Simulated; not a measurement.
The calculation used DFT PBE, scalar-relativistic, plane waves, PAW. All cells share a 420 eV cutoff and Γ-centred k meshes spaced at most about 0.3 Å⁻¹ (about 0.25 or finer for metals, 2π included). No spin polarisation.

All energies are static (0 K, no zero-point motion).

Two relaxed structures of Si4N:

A.

```
Si N
1.0
     1.41752    0.81841    8.88783
    -1.41752    0.81841    8.88783
     0.00000   -1.63681    8.88783
Si N
4 1
Direct
  0.38278 0.38278 0.38278
  0.79091 0.79091 0.79091
  0.20909 0.20909 0.20909
  0.61721 0.61721 0.61721
  0.00000 0.00000 0.00000
```

B.

```
Si N
1.0
     3.35323    1.93599    1.78543
    -3.35323    1.93599    1.78543
     0.00000   -3.87198    1.78543
Si N
4 1
Direct
  0.71211 0.16375 0.71211
  0.71211 0.71211 0.16375
  0.16375 0.71211 0.71211
  0.32318 0.32318 0.32318
  0.99135 0.99135 0.99135
```

Question: Which form is favoured at zero pressure, and by what margin per atom?

Answer: B is lower, by 298 meV/atom. A has space group R-3m (No. 166), 12.4 Å³/atom and no gap on its mesh; B has space group R3m (No. 160), 13.9 Å³/atom and no gap. Counting Si atoms around N (those within 1.25 times the shortest such distance or 1.15 times the sum of covalent radii), A has N 6 and B has N 4. B holds Si–Si units of three or more atoms (shortest 2.39 Å); in A the shortest Si–Si distance is 2.58 Å, near bonding range too. The lower one is the more open, so pressure narrows the difference. Even the lower one lies +0.19 eV/atom against the reference forms of the elements (uncorrected), so neither is stable at this level. Both come from invented guesses. Shaken at random and relaxed again, A falls into a cell with space group P1 (No. 1), 0.40 eV/atom lower and the lowest form computed, so it is a saddle point or a shallow minimum.

Cells without such a test can be saddle points. Some types were kept out of the candidates beforehand, so the set may lack a known form.
